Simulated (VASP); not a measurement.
# HRuS2 (Cmc2_1) in VASP: single point with r2SCAN

Aim: the single point of HRuS2 with r2SCAN.

Program: VASP 6.6.1. These are calculated values, not measurements. Logs are shortened: lines on timing, memory, paths and dates and some standing lists are left out, and cuts for length are marked.

### 1 Starting point

The structure is orthorhombic, space group Cmc2_1 (No. 36). Conventional cell: a = 3.737 Å, b = 12.131 Å, c = 4.695 Å, α = 90.00°, β = 90.00°, γ = 90.00°. S (site symmetry m) is surrounded by 2 H at 2.18 Å and 2 Ru at 2.36 Å. Around S (site symmetry m) lie 1 H at 2.34 Å and 4 Ru at 2.41 to 2.47 Å. Ru (site symmetry m) has 1 H at 1.56 Å as nearest neighbours. H (site symmetry m) has 1 Ru at 1.56 Å as nearest neighbours.

The cell was built by a generator and needn't be a form met in nature.

### 2 Single point, r2SCAN

Contents of POSCAR:

```
HRuS2
1.0
    3.7367436434      0.0000001230      0.0000000000
    1.8683720214     -6.0653687442      0.0000000000
    0.0000000000      0.0000000000     -4.6952502354
S Ru H
4 2 2
Direct
    0.0385821452      0.9228357095      0.7608456955
    0.9614178548      0.0771642905      0.2608456955
    0.2898970462      0.4202059075      0.7324290581
    0.7101029538      0.5797940925      0.2324290581
    0.6571364023      0.6857271954      0.7263378141
    0.3428635977      0.3142728046      0.2263378141
    0.5544372204      0.8911255592      0.5263874324
    0.4455627796      0.1088744408      0.0263874324
```

Contents of INCAR.step1:

```
  PREC = Accurate
  ENCUT = 520
  ISMEAR = -1
  SIGMA = 0.1
  LREAL = False
  LASPH = True
  NELM = 100
  NBANDS = 37
  GGA = PE
  ALGO = Normal
  EDIFF = 1E-4
  LWAVE = True
  LCHARG = False
```

Contents of INCAR.step2:

```
  PREC = Accurate
  ENCUT = 520
  EDIFF = 1E-6
  ISMEAR = -1
  SIGMA = 0.1
  LREAL = False
  LASPH = True
  NELM = 100
  ALGO = Normal
  ISIF = 2
  LWAVE = False
  LCHARG = True
  METAGGA = R2SCAN
  LMIXTAU = True
  LELF = True
  LVHAR = True
  NBANDS = 37
  ISTART = 1
```

Contents of KPOINTS:

```
Automatic mesh
0
Gamma
  5 5 4
```

Potentials or basis: VASP PAW PBE potentials, release 64 (S, Ru_pv, H).

Started as:

```bash
cat potpaw_PBE.64/S/POTCAR potpaw_PBE.64/Ru_pv/POTCAR potpaw_PBE.64/H/POTCAR > POTCAR
cp INCAR.step1 INCAR
mpirun -np 1 vasp_std > vasp.out
cp INCAR.step2 INCAR
mpirun -np 1 vasp_std > vasp.out
```

OUTCAR:

```text
PREC = Accurate
   ENCUT = 520
   EDIFF = 1E-6
   ISMEAR = -1
   LREAL = False
   LASPH = True
   NELM = 100
   ISIF = 2
   METAGGA = R2SCAN
   ISTART = 1

 ion  position               nearest neighbor table
   1  0.039  0.923  0.761-   5 2.36   5 2.36   2 2.53   2 2.53
   2  0.961  0.077  0.261-   6 2.36   6 2.36   1 2.53   1 2.53
   3  0.290  0.420  0.732-   6 2.41   6 2.46   5 2.47   5 2.47
   4  0.710  0.580  0.232-   5 2.41   5 2.46   6 2.47   6 2.47
   5  0.657  0.686  0.726-   7 1.56   1 2.36   1 2.36   4 2.41   4 2.46   3 2.47   3 2.47
   6  0.343  0.314  0.226-   8 1.56   2 2.36   2 2.36   3 2.41   3 2.46   4 2.47   4 2.47
   7  0.554  0.891  0.526-   5 1.56
   8  0.446  0.109  0.026-   6 1.56

  LATTYP: Found a base centered orthorhombic cell.
 ALAT       =     3.7367436434
 B/A-ratio  =     3.2463392646
 C/A-ratio  =     1.2565085228

  Lattice vectors:

 A1 = (   1.8683716220,   6.0653688672,   0.0000000000)
 A2 = (   1.8683720214,  -6.0653687442,   0.0000000000)
 A3 = (   0.0000000000,   0.0000000000,  -4.6952502354)

Analysis of symmetry for initial positions (statically):
=====================================================================
 Subroutine PRICEL returns:
 Original cell was already a primitive cell.

 Routine SETGRP: Setting up the symmetry group for a
 base centered orthorhombic supercell.

 Subroutine GETGRP returns: Found  4 space group operations
 (whereof  2 operations were pure point group operations)
 out of a pool of  8 trial point group operations.

The static configuration has the point symmetry C_1h.
 The point group associated with its full space group is C_2v.

Analysis of symmetry for dynamics (positions and initial velocities):
=====================================================================
 Subroutine PRICEL returns:
 Original cell was already a primitive cell.

 Routine SETGRP: Setting up the symmetry group for a
 base centered orthorhombic supercell.

 Subroutine GETGRP returns: Found  4 space group operations
 (whereof  2 operations were pure point group operations)
 out of a pool of  8 trial point group operations.

The dynamic configuration has the point symmetry C_1h.
 The point group associated with its full space group is C_2v.

 Subroutine INISYM returns: Found  4 space group operations
 (whereof  2 operations are pure point group operations),
 and found     1 'primitive' translations

----------------------------------------------------------------------------------------

                                     Primitive cell

  volume of cell :     106.4166

  direct lattice vectors                    reciprocal lattice vectors
     3.736743643  0.000000123  0.000000000     0.267612682  0.082435227  0.000000000
     1.868372021 -6.065368744  0.000000000     0.000000005 -0.164870436  0.000000000
     0.000000000  0.000000000 -4.695250235     0.000000000  0.000000000 -0.212981194

  length of vectors
     3.736743643  6.346614217  4.695250235     0.280021632  0.164870436  0.212981194

  position of ions in fractional coordinates (direct lattice)
     0.038582145  0.922835709  0.760845696
     0.961417855  0.077164291  0.260845696
     0.289897046  0.420205907  0.732429058
     0.710102954  0.579794093  0.232429058
     0.657136402  0.685727195  0.726337814
     0.342863598  0.314272805  0.226337814
     0.554437220  0.891125559  0.526387432
     0.445562780  0.108874441  0.026387432

  ion indices of the primitive-cell ions
   primitive index   ion index
                 1           1
                 2           2
                 3           3
                 4           4
                 5           5
                 6           6
                 7           7
                 8           8

----------------------------------------------------------------------------------------

 KPOINTS: Automatic mesh

Automatic generation of k-mesh.
 Grid dimensions read from file:
 generate k-points for:    5    5    4

 Generating k-lattice:

  Cartesian coordinates                     Fractional coordinates (reciprocal lattice)
     0.053522536  0.016487045  0.000000000     0.200000000  0.000000000  0.000000000
     0.000000001 -0.032974087  0.000000000     0.000000000  0.200000000  0.000000000
     0.000000000  0.000000000 -0.053245298     0.000000000  0.000000000  0.250000000

  Length of vectors
     0.056004326  0.032974087  0.053245298

  Shift w.r.t. Gamma in fractional coordinates (k-lattice)
     0.000000000  0.000000000  0.000000000

 Subroutine IBZKPT returns following result:
 ===========================================

 Found     27 irreducible k-points:

 Following reciprocal coordinates:
            Coordinates               Weight
  0.000000  0.000000  0.000000      1.000000
  0.200000 -0.000000  0.000000      4.000000
  0.400000  0.000000  0.000000      4.000000
 -0.000000  0.200000  0.000000      2.000000
  0.400000  0.200000  0.000000      2.000000
 -0.400000  0.200000  0.000000      4.000000
[... 16 lines left out ...]
  0.400000  0.200000  0.500000      2.000000
 -0.400000  0.200000  0.500000      4.000000
 [... further k-points ...]
   k-points           NKPTS =     27   k-points in BZ     NKDIM =     27   number of bands    NBANDS=     37
   number of dos      NEDOS =    301   number of ions     NIONS =      8
   total plane-waves  NPLWV =  48384
   dimension x,y,z NGX =    28 NGY =   48 NGZ =   36
   dimension x,y,z NGXF=    56 NGYF=   96 NGZF=   72
   ions per type =               4   2   2
   NGX,Y,Z   is equivalent  to a cutoff of  12.46, 12.57, 12.75 a.u.
   NGXF,Y,Z  is equivalent  to a cutoff of  24.91, 25.15, 25.49 a.u.
 SYSTEM =  unknown system
   PREC   = accura    normal or accurate (medium, high low for compatibility)
   ISTART =      1    job   : 0-new  1-cont  2-samecut
   ICHARG =      0    charge: 1-file 2-atom 10-const
   ISPIN  =      1    spin polarized calculation?
   LNONCOLLINEAR =      F non collinear calculations
   LSORBIT =      F    spin-orbit coupling
   LASPH  =      T    aspherical Exc in radial PAW
   ENCUT  =  520.0 eV  38.22 Ry    6.18 a.u.   6.95 11.80  8.73*2*pi/ulx,y,z
   NELM   =    100;   NELMIN=  2; NELMDL=  0     # of ELM steps
   EDIFF  = 0.1E-05   stopping-criterion for ELM
   LREAL  =      F    real-space projection
   EDIFFG = 0.1E-04   stopping-criterion for IOM
   NSW    =      0    number of steps for IOM
   IBRION =     -1    ionic relax: 0-MD 1-quasi-New 2-CG
   NFREE  =      0    steps in history (QN), initial steepest desc. (CG)
   ISIF   =      2    stress and relaxation
   ISYM   =      2    0-nonsym 1-usesym 2-fastsym
   POTIM  = 0.5000    time-step for ionic-motion
   TEBEG  =    0.0;   TEEND  =   0.0 temperature during run
   PSTRESS=    0.0 pullay stress
   NELECT =      54.0000    total number of electrons
   NUPDOWN=      -1.0000    fix difference up-down
   EMIN   =  10.00;   EMAX   =-10.00  energy-range for DOS
   EFERMI =   0.00;   METHOD = LEGACY
   ISMEAR =    -1;   SIGMA  =   0.10  broadening in eV -4-tet -1-fermi 0-gaus
   EFERMI_NEDOS =   21; number of points for ismear=-14 and -15
   IALGO  =     38    algorithm
   IMIX   =      4    mixing-type and parameters
     AMIX     =   0.40;   BMIX     =  1.00
     AMIX_MAG =   1.60;   BMIX_MAG =  1.00
  volume/ion in A,a.u.               =      13.30        89.77
  Fermi-wavevector in a.u.,A,eV,Ry     =   1.305779  2.467564 23.198732  1.705059
  Thomas-Fermi vector in A             =   2.436625
   LORBIT       =      0    0 simple, 1 ext, 2 COOP (PROOUT), +10 PAW based schemes
   METAGGA = R2SCAN    functional components
   LHFCALC =     F    Hartree Fock is set to
   AEXX    =    0.0000 exact exchange contribution
   IVDW    =     0    specifies the selected vdW correction
   LEPSILON=     F    determine dielectric tensor
   LRPA    =     F    only Hartree local field effects (RPA)
 non-spin polarized calculation
  energy-cutoff  :      520.00
  volume of cell :      106.42
 maximum number of plane-waves:      2885
   NGX = 13   NGY = 23   NGZ = 17

 number of electron      54.0000006 magnetization

 Free energy of the ion-electron system (eV)
  ---------------------------------------------------
  ext. energy  EPLUGINS =         0.00000000
  ---------------------------------------------------
  free energy    TOTEN  =       -90.41527949 eV

  energy without entropy =      -90.33855342  energy(sigma->0) =      -90.37691645

 E-fermi :   7.7707     XC(G=0): -11.8465

 val. band max:        7.7186016991   @ k =  -0.0000   0.2000   0.5000
 cond. band min:       7.8181333232   @ k =  -0.2000   0.2000   0.5000
 fundamental gap:      0.0995316242
 Fermi energy:         7.7707211732

 k-point     1 :       0.0000    0.0000    0.0000
  band No.  band energies     occupation
      1     -37.2025      2.00000
      2     -37.1997      2.00000
      3     -36.8605      2.00000
      4     -36.8589      2.00000
      5     -36.8284      2.00000
      6     -36.8215      2.00000
[... 29 lines left out ...]
     36      14.4528      0.00000
     37      15.6505      0.00000

 k-point     2 :       0.2000   -0.0000    0.0000
  band No.  band energies     occupation
      1     -37.2014      2.00000
      2     -37.1991      2.00000
      3     -36.8599      2.00000
      4     -36.8584      2.00000
      5     -36.8355      2.00000
      6     -36.8302      2.00000
[... 29 lines left out ...]
     36      15.0080      0.00000
     37      15.4978      0.00000
[... 838 lines left out ...]
     36      14.4092      0.00000
     37      15.7034      0.00000

 k-point    24 :      -0.4000    0.2000    0.5000
  band No.  band energies     occupation
      1     -37.1996      2.00000
      2     -37.1996      2.00000
      3     -36.8609      2.00000
      4     -36.8609      2.00000
      5     -36.8440      2.00000
      6     -36.8440      2.00000
[... 29 lines left out ...]
     36      14.5675      0.00000
     37      15.5612      0.00000

 [... further k-points ...]

------------------------ aborting loop because EDIFF is reached ----------------------------------------

  FORCE on cell =-STRESS in cart. coord.  units (eV):
  Direction    XX          YY          ZZ          XY          YZ          ZX
  --------------------------------------------------------------------------------------
  -------------------------------------------------------------------------------------
  Total       -0.0435414      0.0729170      0.0534855     -0.0000000     -0.0000000      0.0000000
  in kB       -0.6555462      1.0978173      0.8052620     -0.0000001     -0.0000000      0.0000000
  external PRESSURE =       0.4158444 kB  Pullay stress =       0.0000000 kB

 VOLUME and BASIS-vectors are now :
 -----------------------------------------------------------------------------
  energy-cutoff  :      520.00
  volume of cell :      106.42
      direct lattice vectors                 reciprocal lattice vectors
     3.736743643  0.000000123  0.000000000     0.267612682  0.082435227  0.000000000
     1.868372021 -6.065368744  0.000000000     0.000000005 -0.164870436  0.000000000
     0.000000000  0.000000000 -4.695250235     0.000000000  0.000000000 -0.212981194

 POSITION                                       TOTAL-FORCE (eV/Angst)
 -----------------------------------------------------------------------------------
      1.86837     -5.59734     -3.57236        -0.000000      0.000608      0.001003
      3.73674     -0.46803     -1.22474         0.000000     -0.000608      0.001003
      1.86837     -2.54870     -3.43894         0.000000     -0.004693      0.002009
      3.73674     -3.51666     -1.09131        -0.000000      0.004693      0.002009
      3.73674     -4.15919     -3.41034        -0.000000      0.052181     -0.051997
      1.86837     -1.90618     -1.06271         0.000000     -0.052181     -0.051997
      3.73674     -5.40501     -2.47152         0.000000     -0.071389      0.048985
      1.86837     -0.66036     -0.12390        -0.000000      0.071389      0.048985
 -----------------------------------------------------------------------------------
    total drift:                               -0.000000     -0.000000     -0.000165

  FREE ENERGIE OF THE ION-ELECTRON SYSTEM (eV)
  ---------------------------------------------------
  free  energy   TOTEN  =       -90.4152794894 eV

  energy  without entropy=      -90.3385534185  energy(sigma->0) =      -90.37691645
```

Wall time 4.4 min (1 thread of Intel Xeon Platinum 8259CL at 2.50GHz (Skylake/Cascade Lake), shared host); peak memory 0.27 GiB.

What came out:

```
Free energy            : -90.4153 eV
Pressure               : 0.0 GPa
Largest force          : 0.087 eV/Å
Band gap on the k mesh : none (metal or under the smearing width)
```

Forces in eV/Å, atoms in the order of the input:
```
S    0.000  0.001  0.001
S    0.000 -0.001  0.001
S    0.000 -0.005  0.002
S    0.000  0.005  0.002
Ru   0.000  0.052 -0.052
Ru   0.000 -0.052 -0.052
H    0.000 -0.071  0.049
H    0.000  0.071  0.049
```

Stress tensor (GPa, compression positive):
```
-0.07  0.00  0.00
 0.00  0.11  0.00
 0.00  0.00  0.08
```

Caveat: the PAW data sets were made with another functional, which shifts forces and pressure a little.
